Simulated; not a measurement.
# In started on a P site next to P started on an In site in zincblende InP, 64 atoms, charge 0

Method: DFT, PBEsol, PAW, plane waves.

Command:

```sh
dft run in.yaml --threads 8 --pin off --max-ram 118750MiB --runs-dir r --events-out ev --progress --plain --backend cuda --devices 0, --max-vram 170GiB
```

The input less its lattice and atoms:

```yaml
crystal:
  symmetry: { detect: false }
kpoints:
  mp_grid: { grid: [1, 1, 1], shift: [0.25, 0.25, 0.25] }
hamiltonian:
  xc: pbesol
scf:
  occupations: { method: fermi_dirac, width: 0.01 }
relax:
  f_tol: 0.03
  max_steps: 80
  escape_saddle: false
  adjacent_minimum: "off"
output:
  forces: true
  eigenvalues: true
  populations: true
```

Start:

```xyz
64
Lattice="11.7560 0.0000 0.0000 0.0000 11.7560 0.0000 0.0000 0.0000 11.7560" Properties=species:S:1:pos:R:3 pbc="T T T"
In   11.7163   11.7536   11.7413
In    0.0089    0.0131    5.9001
In    0.0146    5.8228    0.0152
In   11.7320    5.8651    5.8906
In    5.8809   11.7532    0.0050
In    5.9032   11.7274    5.8592
In    5.8599    5.8789   11.7185
In    7.3485    7.3674    7.3330
In    2.9343    2.9496   11.7515
In    2.9286    2.9363    5.8733
In    2.9547    8.8352    0.0294
In    2.9813    8.8183    5.8635
In    8.7918    2.9708    0.0118
In    8.8197    2.9643    5.8554
In    8.8000    8.7807    0.0036
In    8.8139    8.8393    5.8682
In    2.9483   11.7414    2.9663
In    2.9392    0.0058    8.8036
In    2.9478    5.8742    2.9374
In    2.9395    5.8558    8.8129
In    8.8283    0.0180    2.9524
In    8.8323   11.7520    8.7878
In    8.8112    5.8951    2.9462
In    8.7960    5.8533    8.7801
In   11.7512    2.9560    2.9291
In    0.0002    2.9133    8.8335
In    0.0114    8.8209    2.9414
In   11.7356    8.8141    8.8117
In    5.9098    2.9302    2.9535
In    5.8771    2.9005    8.8557
In    5.8968    8.8060    2.9427
In    5.8585    8.7958    8.8233
P     5.8787    5.9167    5.8661
P     1.5062    1.4442    1.4713
P     1.5114    1.4676    7.3496
P     1.4417    7.3452    1.4570
P     1.5118    7.3562    7.3503
P     7.3142    1.4695    1.4580
P     7.3382    1.4832    7.3649
P     7.3668    7.3860    1.4840
P     4.4046    4.4165    1.4825
P     4.3909    4.4015    7.3624
P     4.4104   10.2562    1.4633
P     4.4030   10.2749    7.3498
P    10.2821    4.3931    1.4837
P    10.2935    4.4156    7.3534
P    10.2930   10.2983    1.4825
P    10.2906   10.2508    7.3625
P     4.3885    1.4802    4.3922
P     4.3883    1.4746   10.3062
P     4.4135    7.3082    4.4156
P     4.3725    7.3688   10.2740
P    10.2591    1.4718    4.4260
P    10.2579    1.5163   10.2609
P    10.3083    7.3537    4.4034
P    10.3070    7.3398   10.2873
P     1.4894    4.4247    4.4328
P     1.4760    4.4095   10.2656
P     1.5014   10.2903    4.4205
P     1.4747   10.2790   10.2679
P     7.3313    4.3833    4.3742
P     7.3600    4.4105   10.3167
P     7.3432   10.2489    4.4227
P     7.3403   10.2954   10.3051
```

Steps:

```json
{"step": "start", "energy less the first (eV)": "0.000", "largest force component (eV/Å)": "1.148"}
{"step": "1", "energy less the first (eV)": "-1.184", "largest force component (eV/Å)": "0.399"}
{"step": "2", "energy less the first (eV)": "-1.340", "largest force component (eV/Å)": "0.245"}
{"step": "3", "energy less the first (eV)": "-1.340", "largest force component (eV/Å)": "0.245"}
{"step": "4", "energy less the first (eV)": "-1.377", "largest force component (eV/Å)": "0.053"}
{"step": "5", "energy less the first (eV)": "-1.378", "largest force component (eV/Å)": "0.019"}
```

A structure on the way, about -1.34 eV from the start:

```xyz
64
Lattice="11.7560 0.0000 0.0000 0.0000 11.7560 0.0000 0.0000 0.0000 11.7560" Properties=species:S:1:pos:R:3 pbc="T T T"
In   11.7452   11.7455   11.7413
In    0.0172    0.0189    5.8760
In    0.0338    5.8689    0.0333
In   11.7493    5.8746    5.8772
In    5.8787    0.0286    0.0251
In    5.8732   11.7560    5.8801
In    5.8823    5.8765    0.0030
In    7.2728    7.2888    7.2872
In    2.9278    2.9247   11.7107
In    2.9410    2.9477    5.8273
In    2.9161    8.8089    0.0387
In    3.0058    8.7687    5.9151
In    8.8205    2.9160    0.0306
In    8.7647    2.9993    5.9113
In    8.8216    8.8212   11.7451
In    8.8488    8.8544    5.8053
In    2.9267   11.7063    2.9237
In    2.9111    0.0411    8.8137
In    2.9533    5.8198    2.9573
In    3.0158    5.9079    8.7712
In    8.8104    0.0301    2.9126
In    8.8193   11.7376    8.8214
In    8.7661    5.9038    3.0092
In    8.8509    5.8169    8.8601
In   11.7125    2.9187    2.9214
In    0.0312    2.9200    8.8063
In    0.0332    8.8106    2.9201
In   11.7380    8.8200    8.8170
In    5.8263    2.9337    2.9420
In    5.9235    3.0180    8.7674
In    5.9200    8.7653    3.0203
In    5.8010    8.8606    8.8654
P     5.8742    5.8571    5.8514
P     1.4680    1.4526    1.4560
P     1.5027    1.5031    7.3180
P     1.5113    7.3192    1.5175
P     1.4724    7.3415    7.3512
P     7.3272    1.5081    1.4981
P     7.3440    1.4652    7.3530
P     7.3486    7.3494    1.4761
P     4.3857    4.3815    1.4386
P     4.5182    4.5284    7.1130
P     4.4332   10.2324    1.4978
P     4.3728   10.3350    7.3678
P    10.2404    4.4235    1.4983
P    10.3232    4.3837    7.3619
P    10.2899   10.2798    1.4765
P    10.2985   10.2995    7.3289
P     4.3757    1.4354    4.3860
P     4.4310    1.5024   10.2337
P     4.5270    7.1162    4.5417
P     4.3798    7.3634   10.3380
P    10.2377    1.4916    4.4220
P    10.2862    1.4765   10.2762
P    10.3284    7.3601    4.3785
P    10.3161    7.3271   10.3139
P     1.4327    4.3835    4.3853
P     1.5018    4.4239   10.2361
P     1.4983   10.2379    4.4264
P     1.4794   10.2781   10.2815
P     7.1240    4.4984    4.5128
P     7.3702    4.3806   10.3393
P     7.3587   10.3334    4.3866
P     7.3251   10.3059   10.3112
```

End:

```
In P
1.0
    11.75602    0.00000    0.00000
     0.00000   11.75602    0.00000
     0.00000    0.00000   11.75602
In P
32 32
Direct
  0.99931 0.99916 0.99937
  0.00217 0.00188 0.50014
  0.00222 0.49993 0.00223
  0.99957 0.49941 0.49970
  0.50014 0.00186 0.00217
  0.49963 0.99942 0.49967
  0.49967 0.49943 0.99961
  0.61908 0.61944 0.61945
  0.24914 0.24889 0.99792
  0.25088 0.25075 0.49561
  0.24780 0.75028 0.00267
  0.25468 0.74686 0.50439
  0.75045 0.24774 0.00256
  0.74714 0.25445 0.50430
  0.75006 0.74982 0.99840
  0.75283 0.75266 0.49238
  0.24915 0.99765 0.24915
  0.24773 0.00243 0.75053
  0.25099 0.49533 0.25104
  0.25470 0.50410 0.74713
  0.75045 0.00232 0.24784
  0.75006 0.99824 0.75007
  0.74708 0.50408 0.25477
  0.75270 0.49232 0.75273
  0.99787 0.24887 0.24913
  0.00250 0.24775 0.75048
  0.00252 0.75023 0.24795
  0.99833 0.74986 0.75012
  0.49556 0.25066 0.25090
  0.50430 0.25445 0.74717
  0.50436 0.74685 0.25477
  0.49202 0.75281 0.75302
  0.49673 0.49648 0.49679
  0.12423 0.12397 0.12424
  0.12815 0.12808 0.62352
  0.12827 0.62329 0.12838
  0.12414 0.62433 0.62458
  0.62352 0.12802 0.12821
  0.62451 0.12397 0.62454
  0.62454 0.62432 0.12419
  0.37373 0.37352 0.12286
  0.38443 0.38424 0.60749
  0.37618 0.87145 0.12768
  0.37165 0.87994 0.62626
  0.87174 0.37594 0.12762
  0.87996 0.37163 0.62628
  0.87478 0.87455 0.12471
  0.87635 0.87617 0.62277
  0.37370 0.12265 0.37376
  0.37615 0.12735 0.87176
  0.38452 0.60724 0.38461
  0.37171 0.62605 0.88015
  0.87173 0.12732 0.37615
  0.87477 0.12452 0.87482
  0.87999 0.62604 0.37187
  0.87638 0.62246 0.87641
  0.12279 0.37351 0.37373
  0.12762 0.37592 0.87177
  0.12764 0.87146 0.37616
  0.12465 0.87457 0.87484
  0.60738 0.38420 0.38444
  0.62625 0.37162 0.88001
  0.62625 0.87985 0.37183
  0.62278 0.87613 0.87634
```

The calculation finished and met its thresholds.

Time: 6.4 s of wall time on one NVIDIA GB200 with 8 processor threads, on a host shared with other runs; peak host memory 2 GiB.

Task: How much energy did the relaxation gain, and which atom moved most?

Result: 1.38 eV in 5 steps, from a start with small random displacements; atom 42 (P) moved 0.28 Å, the median atom 0.05 Å (drift of the whole cell removed).

The one k point has no symmetry partners, which can distort the end along one axis.
